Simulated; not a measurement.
Theory: DFT PBE, scalar-relativistic, plane waves, PAW. Settings: cutoff 420 eV, Γ-centred meshes spaced at most about 0.3 Å⁻¹, and about 0.25 Å⁻¹ or finer for metals (2π included), Gaussian smearing. No spin polarisation.

These are static total energies at zero pressure.

Two forms of InBiSe₄ were relaxed alike.

A.

```cif
data_structure
_symmetry_space_group_name_H-M 'I-4'
_symmetry_Int_Tables_number 82
_cell_length_a 5.9538
_cell_length_b 5.9538
_cell_length_c 11.1368
_cell_angle_alpha 90.000
_cell_angle_beta 90.000
_cell_angle_gamma 90.000
_cell_volume 394.77
loop_
_atom_site_label
_atom_site_type_symbol
_atom_site_symmetry_multiplicity
_atom_site_Wyckoff_symbol
_atom_site_fract_x
_atom_site_fract_y
_atom_site_fract_z
_atom_site_occupancy
In1 In 2 d 0.50000 0.00000 0.25000 1
Bi1 Bi 2 a 0.00000 0.00000 0.00000 1
Se1 Se 8 g 0.22166 0.71684 0.14392 1
```

B.

```cif
data_structure
_symmetry_space_group_name_H-M 'P2/m'
_symmetry_Int_Tables_number 10
_cell_length_a 5.8217
_cell_length_b 4.2821
_cell_length_c 7.5472
_cell_angle_alpha 90.000
_cell_angle_beta 107.134
_cell_angle_gamma 90.000
_cell_volume 179.80
loop_
_atom_site_label
_atom_site_type_symbol
_atom_site_symmetry_multiplicity
_atom_site_Wyckoff_symbol
_atom_site_fract_x
_atom_site_fract_y
_atom_site_fract_z
_atom_site_occupancy
In1 In 1 a 0.00000 0.00000 0.00000 1
Bi1 Bi 1 f 0.00000 0.50000 0.50000 1
Se1 Se 2 m 0.75214 0.00000 0.64508 1
Se2 Se 2 n 0.28866 0.50000 0.91343 1
```

Question: Which is lower in energy, and by how much?

Answer: B is lower, by 135 meV/atom. A has space group I-4 (No. 82), 32.9 Å³/atom and a gap of 0.19 eV on its mesh; B has space group P2/m (No. 10), 30.0 Å³/atom and no gap. Counting Se atoms around Bi and In (those within 1.25 times the shortest such distance or 1.15 times the sum of covalent radii, 1.27 where that leaves under three; a plus sign parts nearer from farther groups), A has In 4, Bi 4 and B has In 2+4, Bi 6. B holds Se–Se pairs (shortest 2.42 Å); in A the shortest Se–Se distance is 3.52 Å. The denser one is the lower, and pressure would at first widen the difference. In A, In has 4 Se at 2.64 Å; Bi is surrounded by 4 Se at 2.67 Å; Se has 1 In at 2.64 Å and 1 Bi at 2.67 Å. In B, In is surrounded by 2 Se at 2.64 Å and 4 Se at 2.91 Å; around Bi lie 6 Se at 2.97–3.08 Å; Se on its first site is surrounded by 1 In at 2.64 Å, 2 Bi at 2.97 Å and 1 Se at 3.10 Å; 1 more site not described. Both come from invented guesses.

These runs have no spin–orbit coupling, which can matter for Bi. Kohn–Sham gaps at this level usually fall short of measured ones. The missing spin–orbit coupling can work the other way here. Cells relaxed within their symmetry can be saddle points.
